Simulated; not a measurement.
NaAlO2, ordered on the rocksalt lattice (R-3m) with 4 atoms a cell, relaxed with r2SCAN in a PAW code. The symmetry is R-3m (No. 166, trigonal); conventional cell a = 2.865 Å, c = 15.841 Å, 9.39 Å³ an atom. Na is surrounded by 6 O at 2.33 Å; Al is surrounded by 6 O at 1.93 Å; O is surrounded by 3 Al at 1.93 Å and 3 Na at 2.33 Å.

The axes x, y and z are those of this cell:
```xyz
4
Lattice="1.4326 0.8271 5.2805 -1.4326 0.8271 5.2805 0.0000 -1.6543 5.2805" Properties=species:S:1:pos:R:3 pbc="T T T"
Na    1.4326    0.8271    5.2805
Al    0.0000    0.0000    7.9207
O     0.0000    0.0000    3.6407
O     0.0000    0.0000   12.2008
```

Unstrained: PBE gives an indirect gap of 5.110 eV, from Γ–S₀ (0.29 of the way from Γ) to Γ; the least direct gap is 5.122 eV at Γ. Least and direct gap differ so little that the kind isn't settled. With r2SCAN the valence top lies at Γ–S₀ (0.29 of the way from Γ) and the conduction bottom at Γ, 5.906 eV higher; the smallest vertical gap, at Γ, is 5.914 eV. Least and direct gap differ so little that the kind isn't settled. The HSE06 gap is direct at Γ: 6.862 eV. Meshes: PBE 10×10×10, r2SCAN 10×10×10, HSE06 8×8×8. Strains are changes of length per length. After each strain the atoms were relaxed again with r2SCAN within the symmetry that the strain leaves, so tilts or polar shifts that break it weren't tested; points keep the names that they have in the unstrained zone. The calculation is spin-unpolarised, and the structure need not be a phase that has been made.

Question: Apply isotropic +1.5 % on every length. How far does the gap move, against the unstrained cell?

Answer: HSE06: the gap goes from 6.862 to 6.379 eV (-0.483 eV); it turns from direct (Γ) to indirect (Γ–S₀ (0.29) → Γ); least and direct gap lie within 0.04 eV, so its kind isn't settled; with HSE06 the top three valence levels at Γ, grouped 2+1 from the top over 247 meV, become 2+1 over 207 meV.

Question: For epitaxial +1.5 % in the xy plane, how far does the free direction move, and what happens to the gap?

Answer: The normal strain at zero normal stress is -0.47 %, 0.31 of the in-plane strain with the sign turned. HSE06: the gap goes from 6.862 to 6.565 eV (-0.297 eV); it turns from direct (Γ) to indirect (Γ–S₀ (0.29) → Γ); with HSE06 the top three valence levels at Γ, grouped 2+1 from the top over 247 meV, become 2+1 over 105 meV.

Where an edge lies off the special points, it is a point of the mesh or the k point where a search put PBE's edge or least direct gap, reused for the other functionals, whose own edges may lie a little apart.

The splittings at Γ are without spin-orbit coupling, which regroups them where it is of like size or larger.

Wall-clock times with 4 atoms in the input: PBE single point, 7.1 s; r2SCAN single point, 15 s; HSE06 single point (3 runs), 10 to 12 min each. They ran on 2 threads (processor not recorded). Each time covers all that its run computed. The program was a development build.
